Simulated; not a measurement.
# The perfect (6,3) C nanotube, part 3 of 4

What gap, if any, does the (6,3) C nanotube have, and how does it change with the functional and under strain?

DFT PBE, plane waves, PAW; relaxation of a wire's period (the session's first sound run).

So far, band gap (eV): step 3 (the wire at its relaxed period, PBE) 0.0561; step 4 (LDA PBE, k-mesh 1×1×6) 0.0591; step 5 (PBEsol PBE, k-mesh 1×1×6) 0.0547.

## Step 6: Another level of theory, cutoff 500 eV, k-mesh 1×1×6

This step: DFT r2SCAN, plane waves, PAW; bands of a perfect wire at the PBE geometry.

The atoms stay at the PBE geometry and the functional changes. r2SCAN also reads the kinetic-energy density; it often gives larger moments and wider gaps than PBE, at a higher cost. Against the first PBE run of this kind, the cutoff is 500 eV against 420 and the mesh along the wire has 6 points against 8.

File input.yaml:

```yaml
crystal:
  lattice:
    - [13.014, 0.0, 0.0]
    - [0.0, 12.997, 0.0]
    - [0.0, 0.0, 11.298156221]
  atoms:
    - { symbol: C, position: [0.74260896, 0.500021743, 0.000110939] }
    - { symbol: C, position: [0.2600942, 0.463815539, 0.047508026] }
    - { symbol: C, position: [0.588666216, 0.726097274, 0.047507031] }
    - { symbol: C, position: [0.651219344, 0.310053853, 0.047508455] }
    - { symbol: C, position: [0.268161165, 0.571550689, 0.071540343] }
    - { symbol: C, position: [0.554019738, 0.263163949, 0.071540096] }
    - { symbol: C, position: [0.677804516, 0.66522779, 0.071539363] }
    - { symbol: C, position: [0.348716817, 0.310095019, 0.118936212] }
    - { symbol: C, position: [0.411403036, 0.726121173, 0.118936005] }
    - { symbol: C, position: [0.73989031, 0.463743134, 0.118936305] }
    - { symbol: C, position: [0.281438494, 0.394555387, 0.142969091] }
    - { symbol: C, position: [0.518093159, 0.74223141, 0.142967392] }
    - { symbol: C, position: [0.700457641, 0.363184313, 0.142968419] }
    - { symbol: C, position: [0.281438494, 0.605413655, 0.190364243] }
    - { symbol: C, position: [0.518093159, 0.257737632, 0.190365942] }
    - { symbol: C, position: [0.700457641, 0.636784729, 0.190364915] }
    - { symbol: C, position: [0.348716817, 0.689874023, 0.214397121] }
    - { symbol: C, position: [0.411403036, 0.273847869, 0.214397329] }
    - { symbol: C, position: [0.73989031, 0.536225908, 0.214397028] }
    - { symbol: C, position: [0.268161165, 0.428418353, 0.26179299] }
    - { symbol: C, position: [0.554019738, 0.736805093, 0.261793237] }
    - { symbol: C, position: [0.677804516, 0.334741252, 0.26179397] }
    - { symbol: C, position: [0.2600942, 0.536153503, 0.285825307] }
    - { symbol: C, position: [0.588666216, 0.273871768, 0.285826302] }
    - { symbol: C, position: [0.651219344, 0.689915189, 0.285824878] }
    - { symbol: C, position: [0.378737112, 0.710366081, 0.333222194] }
    - { symbol: C, position: [0.378669076, 0.289632901, 0.333221435] }
    - { symbol: C, position: [0.74260896, 0.499947299, 0.333222395] }
    - { symbol: C, position: [0.299577265, 0.363118249, 0.357254451] }
    - { symbol: C, position: [0.48183295, 0.742223891, 0.357253589] }
    - { symbol: C, position: [0.718589589, 0.394623123, 0.357254682] }
    - { symbol: C, position: [0.268184649, 0.571619719, 0.40465012] }
    - { symbol: C, position: [0.553948774, 0.263145568, 0.40465094] }
    - { symbol: C, position: [0.677854519, 0.665170657, 0.404650815] }
    - { symbol: C, position: [0.322145481, 0.665170657, 0.428682518] }
    - { symbol: C, position: [0.446051226, 0.263145568, 0.428682394] }
    - { symbol: C, position: [0.731815351, 0.571619719, 0.428683213] }
    - { symbol: C, position: [0.281410411, 0.394623123, 0.476078652] }
    - { symbol: C, position: [0.51816705, 0.742223891, 0.476079745] }
    - { symbol: C, position: [0.700422735, 0.363118249, 0.476078882] }
    - { symbol: C, position: [0.25739104, 0.499947299, 0.500110939] }
    - { symbol: C, position: [0.621262888, 0.710366081, 0.50011114] }
    - { symbol: C, position: [0.621330924, 0.289632901, 0.500111899] }
    - { symbol: C, position: [0.348780656, 0.689915189, 0.547508455] }
    - { symbol: C, position: [0.411333784, 0.273871768, 0.547507031] }
    - { symbol: C, position: [0.7399058, 0.536153503, 0.547508026] }
    - { symbol: C, position: [0.322195484, 0.334741252, 0.571539363] }
    - { symbol: C, position: [0.445980262, 0.736805093, 0.571540096] }
    - { symbol: C, position: [0.731838835, 0.428418353, 0.571540343] }
    - { symbol: C, position: [0.26010969, 0.536225908, 0.618936305] }
    - { symbol: C, position: [0.588596964, 0.273847869, 0.618936005] }
    - { symbol: C, position: [0.651283183, 0.689874023, 0.618936212] }
    - { symbol: C, position: [0.299542359, 0.636784729, 0.642968419] }
    - { symbol: C, position: [0.481906841, 0.257737632, 0.642967392] }
    - { symbol: C, position: [0.718561506, 0.605413655, 0.642969091] }
    - { symbol: C, position: [0.299542359, 0.363184313, 0.690364915] }
    - { symbol: C, position: [0.481906841, 0.74223141, 0.690365942] }
    - { symbol: C, position: [0.718561506, 0.394555387, 0.690364243] }
    - { symbol: C, position: [0.26010969, 0.463743134, 0.714397028] }
    - { symbol: C, position: [0.588596964, 0.726121173, 0.714397329] }
    - { symbol: C, position: [0.651283183, 0.310095019, 0.714397121] }
    - { symbol: C, position: [0.322195484, 0.66522779, 0.76179397] }
    - { symbol: C, position: [0.445980262, 0.263163949, 0.761793237] }
    - { symbol: C, position: [0.731838835, 0.571550689, 0.76179299] }
    - { symbol: C, position: [0.348780656, 0.310053853, 0.785824878] }
    - { symbol: C, position: [0.411333784, 0.726097274, 0.785826302] }
    - { symbol: C, position: [0.7399058, 0.463815539, 0.785825307] }
    - { symbol: C, position: [0.25739104, 0.500021743, 0.833222395] }
    - { symbol: C, position: [0.621330924, 0.710336141, 0.833221435] }
    - { symbol: C, position: [0.621262888, 0.289602961, 0.833222194] }
    - { symbol: C, position: [0.281410411, 0.605345919, 0.857254682] }
    - { symbol: C, position: [0.51816705, 0.257745151, 0.857253589] }
    - { symbol: C, position: [0.700422735, 0.636850793, 0.857254451] }
    - { symbol: C, position: [0.322145481, 0.334798385, 0.904650815] }
    - { symbol: C, position: [0.446051226, 0.736823474, 0.90465094] }
    - { symbol: C, position: [0.731815351, 0.428349323, 0.90465012] }
    - { symbol: C, position: [0.268184649, 0.428349323, 0.928683213] }
    - { symbol: C, position: [0.553948774, 0.736823474, 0.928682394] }
    - { symbol: C, position: [0.677854519, 0.334798385, 0.928682518] }
    - { symbol: C, position: [0.299577265, 0.636850793, 0.976078882] }
    - { symbol: C, position: [0.48183295, 0.257745151, 0.976079745] }
    - { symbol: C, position: [0.718589589, 0.605345919, 0.976078652] }
    - { symbol: C, position: [0.378669076, 0.710336141, 0.000111899] }
    - { symbol: C, position: [0.378737112, 0.289602961, 0.00011114] }
kpoints:
  mp_grid: { grid: [1, 1, 6] }
  band_path: { path: ["Γ", Z], npoints: 50 }
scf:
  occupations: { method: fermi_dirac, width: 0.05 }
hamiltonian:
  xc: r2scan
```

Launch:

```bash
> dft run input.yaml --threads 4 --pin off --max-ram 16384MiB --backend cpu --events-out ev --progress --plain --runs-dir out
```

Numbers of over 12 decimals in the logs are rounded to 6 here.

What it wrote:

```text
[...]
Crystal: 84 atoms, lattice volume = 1911.004 Å³
Basis set: ecut = 500 eV, 48525 PW (Γ), exchange–correlation on 384×384×360 points (64 copies of the dense FFT grid, shifted against one another)
Bands: 252, of which v1, the nominal top of the filled ones, is band 168 counted from 1 (167 counted from 0)
Symmetry: 4 space group operations
[...]
k-points: 4 of 6
[...]
Fermi energy:    0.166668 eV
[...]
--- Band table (eV) ---
  k-point 0: bands = [... 164 lower, -1.4979, -1.4979, -0.0613, -0.0613, 0.3842, 0.3842, 1.2044, 1.2044, ... 80 higher]
  k-point 1: bands = [... 164 lower, -1.5765, -1.4948, -0.6356, -0.0944, 0.4568, 0.8939, 1.0868, 1.1415, ... 80 higher]
  k-point 2: bands = [... 164 lower, -1.5709, -1.2819, -1.2529, -0.5306, 0.8629, 0.8953, 1.2187, 1.3067, ... 80 higher]
  k-point 3: bands = [... 164 lower, -1.7217, -1.7217, -0.9272, -0.9272, 0.9014, 0.9014, 1.2530, 1.2530, ... 80 higher]
[key lines of the parts left out:]
SCF converged after 9 iterations
Free energy (F): -21120.659055 eV
```

It took 19 min on 4 threads of AMD EPYC 9R14 (Zen 4), shared host; peak memory 12 GiB; 73 min of CPU time.

The electronic bands at the labelled points (eV, zero at the Fermi level; v1 is the highest filled band, c1 the lowest empty one):

```csv
point,v4,v3,v2,v1,c1,c2,c3,c4
Γ,-1.66,-1.66,-0.23,-0.23,0.22,0.22,1.04,1.04
halfway,-1.72,-1.61,-1.11,-0.48,0.52,0.80,0.99,0.99
Z,-1.89,-1.89,-1.09,-1.09,0.73,0.73,1.09,1.09
```

The gap is 0.0582 eV, against 0.0561 eV under PBE at the relaxed period.

## Step 7: Comparing the runs

Times are for 4 threads of AMD EPYC 9R14 (Zen 4), shared host. The series side by side:

```
no.   level  band gap (eV)    time  memory (GiB)
  1     LDA        0.05914  13 min            12
  2  PBEsol        0.05467  13 min            12
  3  r2SCAN        0.05823  19 min            12
```

## Step 8: Strain along the wire, period over the relaxed period 1.06

This step: DFT PBE, plane waves, PAW; relaxation at a fixed period.

The period is set to 1.06 times the relaxed one and the atoms relax within it: strain changes bond lengths and angles, which shifts the bands against each other. Against the first PBE run of this kind, the mesh along the wire has 6 points against 8.

The cell differs from the one that the last finished run ended in (c 11.298 → 11.976 Å).

Edit input.yaml of step 6 so:

```diff
@@ -4,3 +4,3 @@
     - [0.0, 12.997, 0.0]
-    - [0.0, 0.0, 11.298156221]
+    - [0.0, 0.0, 11.9760455943]
   atoms:
@@ -96,2 +96,7 @@
 hamiltonian:
-  xc: r2scan
+  xc: pbe
+relax:
+  max_steps: 40
+  f_tol: 0.02
+output:
+  stress: true
```

What it wrote:

```text
Warning: output.stress: scf.convergence.dr2_threshold = 1e-7 eV (the SCF's general default) is looser than the 8.4e-9 eV advised for a printed stress (1e-10 eV for each atom of the cell: 84). What an SCF threshold leaves in a stress goes as its square root, and in the free energy as the threshold itself, and one threshold admits the most on a small cell: [figures from the program's tests cut] Every solve of this run  [...]
[...]
Crystal: 84 atoms, lattice volume = 2025.664 Å³
Basis set: ecut = 420 eV, 39673 PW (Γ), exchange–correlation on 180×180×162 points (8 copies of the dense FFT grid, shifted against one another)
Bands: 252, of which v1, the nominal top of the filled ones, is band 168 counted from 1 (167 counted from 0)
Symmetry: 4 space group operations
[...]
k-points: 4 of 6
[...]
SCF iter   1: F=—  HF=-21054.578986 eV  |F-HF|=—  |Δ(HF+E_count)|=         —  Δρ=2.30e-3  dr2=1.01e-1  ethr=1.77e-3  ⟨swp⟩=8.8  Hψ=5567  notcnv=0  defer=218
[...]
SCF iter   6: F=-21054.601639 eV  HF=-21054.601639 eV  |F-HF|=5.48e-8  |Δ(HF+E_count)|=   8.73e-6  Δρ=4.35e-6  dr2=5.19e-7  ethr=2.98e-9  ⟨swp⟩=3.0  Hψ=2934  notcnv=0
SCF 1 converged in 6 iterations: F = -21054.601639 eV  dr2 = 5.19e-7
[...]
relax step   1: F+E_penalty+E_count = -21054.60163943 eV  Δ(F+E_penalty+E_count) = +0.000e0 eV  max|allowed force component| = 2.150e-1 eV/Å  Δτ_max = 0.0000 Å  (6 SCF iters, dr2 threshold 1.00e-5 eV, accepted)
[...]
SCF iter   6: F=-21054.855956 eV  HF=-21054.855958 eV  |F-HF|=1.28e-6  |Δ(HF+E_count)|=   5.59e-6  Δρ=7.51e-6  dr2=1.76e-6  ethr=8.59e-10  ⟨swp⟩=3.0  Hψ=3150  notcnv=0
SCF 2 converged in 6 iterations: F = -21054.855956 eV  dr2 = 1.76e-6
[...]
relax step   2: F+E_penalty+E_count = -21054.85595644 eV  Δ(F+E_penalty+E_count) = -2.543e-1 eV  max|allowed force component| = 5.052e-2 eV/Å  Δτ_max = 0.0285 Å  (6 SCF iters, dr2 threshold 2.89e-6 eV, accepted)
SCF iter   1: F=—  HF=-21054.866168 eV  |F-HF|=—  |Δ(HF+E_count)|=         —  Δρ=9.20e-4  dr2=1.48e-2  ethr=3.85e-5  ⟨swp⟩=3.8  Hψ=2347  notcnv=0  defer=285
[...]
SCF iter   7: F=-21054.862122 eV  HF=-21054.862122 eV  |F-HF|=4.78e-8  |Δ(HF+E_count)|=   1.81e-8  Δρ=9.95e-7  dr2=5.89e-8  ethr=2.98e-11  ⟨swp⟩=4.0  Hψ=2820  notcnv=0
SCF 3 converged in 7 iterations: F = -21054.862122 eV  dr2 = 5.89e-8
[...]
relax step   3: F+E_penalty+E_count = -21054.86212187 eV  Δ(F+E_penalty+E_count) = -6.165e-3 eV  max|allowed force component| = 3.077e-2 eV/Å  Δτ_max = 0.0046 Å  (7 SCF iters, accepted)
SCF iter   1: F=—  HF=-21054.862632 eV  |F-HF|=—  |Δ(HF+E_count)|=         —  Δρ=1.34e-4  dr2=2.67e-4  ethr=5.59e-7  ⟨swp⟩=3.0  Hψ=2000  notcnv=0  defer=286
[...]
SCF iter   5: F=-21054.862848 eV  HF=-21054.862848 eV  |F-HF|=2.20e-8  |Δ(HF+E_count)|=   2.58e-8  Δρ=1.15e-6  dr2=3.73e-8  ethr=2.98e-11  ⟨swp⟩=4.0  Hψ=2759  notcnv=0
SCF 4 converged in 5 iterations: F = -21054.862848 eV  dr2 = 3.73e-8
[...]
relax step   4: F+E_penalty+E_count = -21054.86284798 eV  Δ(F+E_penalty+E_count) = -7.261e-4 eV  max|allowed force component| = 7.687e-4 eV/Å  Δτ_max = 0.0005 Å  (5 SCF iters, accepted)
[...]
the search or the solves at the SCF's close seem to have found levels that the self-consistency loop had missed (the run counts 1). By its estimate they hold under 1e-12 electrons; where the run keeps them, the occupations were computed again with them
[...]
SCF converged after 5 iterations
Free energy (F): -21054.862848 eV
[...]
Internal energy: -21054.858985 eV  (E = F + TS)
E sigma→0 (E₀):  -21054.860917 eV
Entropy (-TS):   -0.003863 eV (-0.046 meV/atom)
Fermi energy:    -0.125999 eV
[...]
--- Forces (eV/Å), atoms counted from 1 ---
  atom   1  C     -0.00012371     0.00074103     0.00057893
  atom   2  C      0.00003773     0.00076867    -0.00054319
  atom   3  C      0.00061323    -0.00034528    -0.00056874
  atom   4  C     -0.00067389    -0.00039643    -0.00057708
  atom   5  C     -0.00016793    -0.00072203     0.00054011
  atom   6  C      0.00066535     0.00018564     0.00060089
  atom   7  C     -0.00060212     0.00050976     0.00053742
  atom   8  C     -0.00051597     0.00053628    -0.00052310
  atom   9  C      0.00068696     0.00026405    -0.00054773
  atom  10  C     -0.00011965    -0.00073173    -0.00060898
  atom  11  C      0.00043934    -0.00066433     0.00054161
  atom  12  C     -0.00074022    -0.00006929     0.00056224
  atom  13  C      0.00031769     0.00067773     0.00057243
  atom  14  C      0.00043934     0.00066433    -0.00054161
  atom  15  C     -0.00074022     0.00006929    -0.00056224
  atom  16  C      0.00031769    -0.00067773    -0.00057243
  atom  17  C     -0.00051597    -0.00053628     0.00052310
  atom  18  C      0.00068696    -0.00026405     0.00054773
  atom  19  C     -0.00011965     0.00073173     0.00060898
  atom  20  C     -0.00016793     0.00072203    -0.00054011
  atom  21  C      0.00066535    -0.00018564    -0.00060089
  atom  22  C     -0.00060212    -0.00050976    -0.00053742
  atom  23  C      0.00003773    -0.00076867     0.00054319
  atom  24  C      0.00061323     0.00034528     0.00056874
  atom  25  C     -0.00067389     0.00039643     0.00057708
  atom  26  C      0.00069790     0.00032080    -0.00056811
  atom  27  C     -0.00055125     0.00047640    -0.00053080
  atom  28  C     -0.00012371    -0.00074103    -0.00057893
  atom  29  C      0.00051849    -0.00059941     0.00051508
  atom  30  C     -0.00071511    -0.00010006     0.00059360
  atom  31  C      0.00024580     0.00069146     0.00057291
  atom  32  C      0.00024047     0.00073634    -0.00059086
  atom  33  C     -0.00073824    -0.00013062    -0.00053514
  atom  34  C      0.00040780    -0.00063664    -0.00054990
  atom  35  C     -0.00040780    -0.00063664     0.00054990
  atom  36  C      0.00073824    -0.00013062     0.00053514
  atom  37  C     -0.00024047     0.00073634     0.00059086
  atom  38  C     -0.00024580     0.00069146    -0.00057291
  atom  39  C      0.00071511    -0.00010006    -0.00059360
  atom  40  C     -0.00051849    -0.00059941    -0.00051508
[...]
atom  73  C     -0.00051849     0.00059941     0.00051508
  atom  74  C     -0.00040780     0.00063664    -0.00054990
  atom  75  C      0.00073824     0.00013062    -0.00053514
  atom  76  C     -0.00024047    -0.00073634    -0.00059086
  atom  77  C      0.00024047    -0.00073634     0.00059086
  atom  78  C     -0.00073824     0.00013062     0.00053514
  atom  79  C      0.00040780     0.00063664     0.00054990
  atom  80  C      0.00051849     0.00059941    -0.00051508
  atom  81  C     -0.00071511     0.00010006    -0.00059360
  atom  82  C      0.00024580    -0.00069146    -0.00057291
  atom  83  C     -0.00055125    -0.00047640     0.00053080
  atom  84  C      0.00069790    -0.00032080     0.00056811
  max |Σ_I F_I| component: 2.71e-19 eV/Å
--- Stress (GPa, compression-positive) ---
       -0.003071       0.000000       0.000000
        0.000000      -0.003237       0.000000
        0.000000       0.000000     -19.093186
  P = ⅓ Tr σ = -6.3665 GPa (-63.665 kbar)
--- Band table (eV) ---
  k-point 0: bands = [... 164 lower, -1.5166, -1.5166, -0.7539, -0.7539, 0.4203, 0.4203, 0.8960, 0.8961, ... 80 higher]
  k-point 1: bands = [... 164 lower, -1.6109, -1.2933, -1.2480, -0.3660, 0.1083, 0.7599, 0.8295, 0.8856, ... 80 higher]
  k-point 2: bands = [... 164 lower, -1.7766, -1.7100, -1.0355, -0.4498, 0.2490, 0.5713, 0.8691, 0.8699, ... 80 higher]
  k-point 3: bands = [... 164 lower, -1.8955, -1.8955, -0.7476, -0.7476, 0.5778, 0.5778, 0.6173, 0.6173, ... 80 higher]
--- Relaxed structure (4 steps of the walk, 4 accepted, 0 SCFs on fresh bases) ---
  F+E_penalty+E_count = -21054.86284798 eV   max|allowed force component| = 7.687e-4 eV/Å
  atoms:
    - { symbol: C, position: [0.740070, 0.499833, 0.000144923] }
    - { symbol: C, position: [0.262635, 0.464008, 0.047474] }
    - { symbol: C, position: [0.587564, 0.723795, 0.047469] }
    - { symbol: C, position: [0.649782, 0.312158, 0.047473] }
    - { symbol: C, position: [0.270648, 0.570979, 0.071577] }
    - { symbol: C, position: [0.553273, 0.265601, 0.071577] }
    - { symbol: C, position: [0.676069, 0.663359, 0.071573] }
    - { symbol: C, position: [0.350452, 0.311968, 0.118902] }
    - { symbol: C, position: [0.412160, 0.723683, 0.118898] }
    - { symbol: C, position: [0.737408, 0.464306, 0.118900] }
    - { symbol: C, position: [0.283650, 0.395828, 0.143007] }
    - { symbol: C, position: [0.518092, 0.739683, 0.143002] }
    - { symbol: C, position: [0.698254, 0.364462, 0.143005] }
    - { symbol: C, position: [0.283650, 0.604141, 0.190326] }
    - { symbol: C, position: [0.518092, 0.260286, 0.190332] }
    - { symbol: C, position: [0.698254, 0.635507, 0.190329] }
    - { symbol: C, position: [0.350452, 0.688001, 0.214431] }
    - { symbol: C, position: [0.412160, 0.276286, 0.214436] }
    - { symbol: C, position: [0.737408, 0.535663, 0.214433] }
    - { symbol: C, position: [0.270648, 0.428990, 0.261756] }
    - { symbol: C, position: [0.553273, 0.734368, 0.261756] }
    - { symbol: C, position: [0.676069, 0.336610, 0.261760] }
    - { symbol: C, position: [0.262635, 0.535961, 0.285860] }
    - { symbol: C, position: [0.587564, 0.276174, 0.285865] }
    - { symbol: C, position: [0.649782, 0.687811, 0.285860] }
    - { symbol: C, position: [0.379847, 0.708071, 0.333184] }
    - { symbol: C, position: [0.380105, 0.291745, 0.333185] }
    - { symbol: C, position: [0.740070, 0.500136, 0.333188] }
    - { symbol: C, position: [0.301574, 0.364709, 0.357290] }
    - { symbol: C, position: [0.482210, 0.739705, 0.357289] }
    - { symbol: C, position: [0.716217, 0.395560, 0.357293] }
    - { symbol: C, position: [0.270559, 0.570693, 0.404612] }
    - { symbol: C, position: [0.553566, 0.265669, 0.404615] }
    - { symbol: C, position: [0.675863, 0.663579, 0.404617] }
    - { symbol: C, position: [0.324137, 0.663579, 0.428716] }
    - { symbol: C, position: [0.446434, 0.265669, 0.428718] }
    - { symbol: C, position: [0.729441, 0.570693, 0.428721] }
    - { symbol: C, position: [0.283783, 0.395560, 0.476041] }
    - { symbol: C, position: [0.517790, 0.739705, 0.476045] }
    - { symbol: C, position: [0.698426, 0.364709, 0.476044] }
[...]
- { symbol: C, position: [0.698426, 0.635260, 0.857290] }
    - { symbol: C, position: [0.324137, 0.336390, 0.904617] }
    - { symbol: C, position: [0.446434, 0.734300, 0.904615] }
    - { symbol: C, position: [0.729441, 0.429276, 0.904612] }
    - { symbol: C, position: [0.270559, 0.429276, 0.928721] }
    - { symbol: C, position: [0.553566, 0.734300, 0.928718] }
    - { symbol: C, position: [0.675863, 0.336390, 0.928716] }
    - { symbol: C, position: [0.301574, 0.635260, 0.976044] }
    - { symbol: C, position: [0.482210, 0.260264, 0.976045] }
    - { symbol: C, position: [0.716217, 0.604409, 0.976041] }
    - { symbol: C, position: [0.380105, 0.708224, 0.000148545] }
    - { symbol: C, position: [0.379847, 0.291898, 0.000149144] }
```

Run time: 16 min. Hardware: 4 threads; peak memory 12 GiB.

Relaxation path:

```
step  energy less that of the first step (eV)  largest force component (eV/Å)
   1                                   0.0000                          0.2150
   2                                  -0.2543                          0.0505
   3                                  -0.2605                          0.0308
   4                                  -0.2612                          0.0008
```

Forces are held to the 4 operations that the run works with; a distortion that breaks them can't arise in this run.

The atoms that moved most (Å):

| atom | dx | dy | dz | length |
| --- | --- | --- | --- | --- |
| C27 | 0.019 | 0.027 | 0.000 | 0.033 |
| C69 | -0.019 | -0.027 | 0.000 | 0.033 |
| C43 | -0.019 | 0.027 | 0.000 | 0.033 |
| C83 | 0.019 | -0.027 | 0.000 | 0.033 |
| C29 | 0.026 | 0.021 | 0.000 | 0.033 |
| C73 | -0.026 | -0.021 | 0.000 | 0.033 |
| C80 | 0.026 | -0.021 | 0.000 | 0.033 |
| C40 | -0.026 | 0.021 | 0.000 | 0.033 |

This step gave:

```
energy at zero smearing : -21054.8609 eV
band gap                : 0.4152 eV
```

Electronic bands along the path, in eV, zero at the Fermi level; v1 is the highest filled band, c1 the lowest empty one:

```
  point     v4     v3     v2     v1    c1    c2    c3    c4
      Γ  -1.39  -1.39  -0.63  -0.63  0.55  0.55  1.02  1.02
halfway  -1.52  -1.38  -1.04  -0.21  0.24  0.76  1.09  1.12
      Z  -1.77  -1.77  -0.62  -0.62  0.70  0.70  0.74  0.74
```

The gap is 0.415 eV, against 0.0561 eV under PBE at the relaxed period.

(Part 3 of 4 ends here.)

[Logs are printed without paths, hosts, clocks, repeated set-up lines and the standing remarks that a program may print on its own settings, such as how far it seeks lower states.]

[Hosts, paths, dates, database ids (printed as entryN), source tags and the programs' standing remarks are cut or masked in the printed files.]
